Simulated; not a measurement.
An input:

```yaml
crystal:
  lattice:
    - [-1.7943087838, 1.7943087838, 1.7943087838]
    - [1.7943087838, -1.7943087838, 1.7943087838]
    - [1.7943087838, 1.7943087838, -1.7943087838]
  atoms:
    - { symbol: Hf, position: [0.0, 0.0, 0.0] }
hamiltonian:
  xc: r2scan
  pseudopotentials:
    kind: paw
    paw:
      Hf: "pseudopotentials/Hf.paw"
basis:
  ecutwfc: 500
  fft_grid_basis: typed
kpoints:
  mp_grid: { grid: [14, 14, 14], shift: [0, 0, 0] }
magnetization:
  spin_polarized: false
scf:
  occupations: { method: fermi_dirac, width: 0.1 }
  lower_state_search: "off"
output:
  stress: true
```

Output

```
Engine: dft, x86_64-unknown-linux-gnu
Pseudopotentials: kind: paw
Pseudopotential: Hf, paw, valence charge 26, recommended cutoff 500 eV (meta_gga) 
Functional definition: r2SCAN
  parameter k0 = 0.174
  parameter k1 = 0.065
  parameter a1 = 4.9479
  exchange = r2scan_x(k0 = k0, k1 = k1, a1 = a1)
  correlation = r2scan_c
Crystal: 1 atoms, lattice volume = 23.107 Å³
Basis set: ecut = 500 eV, 603 PW (Γ), exchange–correlation on 96×96×96 points (64 copies of the dense FFT grid, shifted against one another)
Bands: 17, of which v1, the nominal top of the filled ones, is band 13 counted from 1 (12 counted from 0)
Symmetry: 48 space group operations
Space group: Im-3m (ITA 229), of the structure as read, at distance tolerance 2.8e-5 Å
k-points: 104 of 2744
Non-local potential: Hf, projectors of the file, l = 0: 3, l = 1: 2, l = 2: 2, l = 3: 3
PAW form: soft (Blöchl's): semilocal exchange-correlation on the pseudo side does not see the compensation charge
PAW frozen core: Hf, regenerated for the run's functional (the file was generated under x = pbe(κ = 0.804, μ = 0.2195149727645171), c = pbe(β = 0.06672455060314922))
PAW one-centre angular grid: Hf, 974 points (default); XC on 160 Gauss nodes
Initial density: superposition of atomic densities (neutral atoms: chi_scale 0, normalization atom), corrected by the library's trained network
Initial wavefunctions: pseudopotential atomic-orbital guess
Functional: x = r2scan, c = r2scan; τ floored in thin density (d = 2e-4 eV/Å³)
SCF iter   1: F=-15732.851094 eV  HF=-15732.871288 eV  |F-HF|=2.02e-2  |Δ(HF+E_count)|=         —  Δρ=6.91e-3  dr2=5.96e-3  dr2_τ=1.66e-2  ethr=1.77e-3  ⟨swp⟩=4.2  Hψ=7739  notcnv=0
SCF iter   2: F=-15732.872218 eV  HF=-15732.873682 eV  |F-HF|=1.46e-3  |Δ(HF+E_count)|=   2.39e-3  Δρ=3.06e-3  dr2=1.30e-3  dr2_τ=8.07e-4  ethr=2.29e-5  ⟨swp⟩=3.2  Hψ=5346  notcnv=0
SCF iter   3: F=-15732.873743 eV  HF=-15732.873351 eV  |F-HF|=3.91e-4  |Δ(HF+E_count)|=   3.31e-4  Δρ=2.42e-3  dr2=7.77e-4  dr2_τ=1.09e-4  ethr=4.98e-6  ⟨swp⟩=2.3  Hψ=3644  notcnv=0
SCF iter   4: F=-15732.873804 eV  HF=-15732.873821 eV  |F-HF|=1.66e-5  |Δ(HF+E_count)|=   4.70e-4  Δρ=4.41e-4  dr2=2.26e-5  dr2_τ=4.69e-6  ethr=2.99e-6  ⟨swp⟩=2.0  Hψ=3547  notcnv=0
SCF iter   5: F=-15732.873816 eV  HF=-15732.873817 eV  |F-HF|=8.00e-7  |Δ(HF+E_count)|=   3.71e-6  Δρ=1.40e-4  dr2=5.17e-6  dr2_τ=3.96e-7  ethr=8.68e-8  ⟨swp⟩=2.0  Hψ=3135  notcnv=0
SCF iter   6: F=-15732.873818 eV  HF=-15732.873818 eV  |F-HF|=2.08e-7  |Δ(HF+E_count)|=   7.13e-7  Δρ=1.62e-5  dr2=2.25e-8  dr2_τ=1.39e-8  ethr=3.85e-10  ⟨swp⟩=3.6  Hψ=8166  notcnv=0
SCF iter   7: F=-15732.873818 eV  HF=-15732.873818 eV  |F-HF|=2.47e-9  |Δ(HF+E_count)|=   7.59e-8  Δρ=5.27e-6  dr2=4.72e-9  dr2_τ=3.71e-10  ethr=8.64e-11  ⟨swp⟩=4.6  Hψ=6149  notcnv=0
SCF 1 converged in 7 iterations: F = -15732.873818 eV  dr2 = 4.72e-9
SCF converged after 7 iterations
Free energy (F): -15732.873818 eV
Harris-Foulkes:  -15732.873818 eV  (|F-HF|=2.47e-9)
Internal energy: -15732.808975 eV  (E = F + TS)
E sigma→0 (E₀):  -15732.841397 eV
Entropy (-TS):   -0.064842 eV (-64.842 meV/atom)
Fermi energy:    18.780217 eV
--- Per-component energies (eV) ---
  E_band       = 0.502430
  E_kinetic    = 423.296570
  E_local      = -5156.993698  (includes V_loc(G=0)·N_el)
  E_nonlocal   = -1249.030916
  E_hartree    = 2419.781111
  E_xc         = -282.715010
  E_vxc        = -292.420393  (∫ρ·V_xc dr)
  E_paw        = -6951.740344  (= ΣΔE_a)
  E_vpaw       = 1421.631400  (= ΣTr[D̂ρ^β])
  E_aug_tail   = -0.000001  (compensation charges beyond the density's cutoff)
  E_vtau       = 14.457847  (kinetic-family band-sum trace: ∫τ·v_τ [+ j·A + Jᵃ·Aᵃ] dr)
  E_ewald      = -4935.728210
  E_core_change = 0.321522  (= ΣΔE_core)
  E_smearing   = -0.064842  (= −TS)
  E_closure    = -0.000000  (closes the sum)
  Σ components = -15732.873818   (vs F -15732.873818, Δ=0.00e0)
--- Stress (GPa, compression-positive) ---
       -3.705306       0.000000       0.000000
       -0.000000      -3.705306       0.000000
        0.000000       0.000000      -3.705306
  P = ⅓ Tr σ = -3.7053 GPa (-37.053 kbar)
```

Command:

```sh
dft run input.yaml --threads 1 --pin off --max-ram 3584MiB --backend cpu --events-out ev --progress --plain --runs-dir out
```

On 1 thread of Intel(R) Xeon(R) Platinum 8259CL CPU @ 2.50GHz (Skylake/Cascade Lake) (shared host) this took about 7.4 s of wall time and 7.4 s of CPU time.
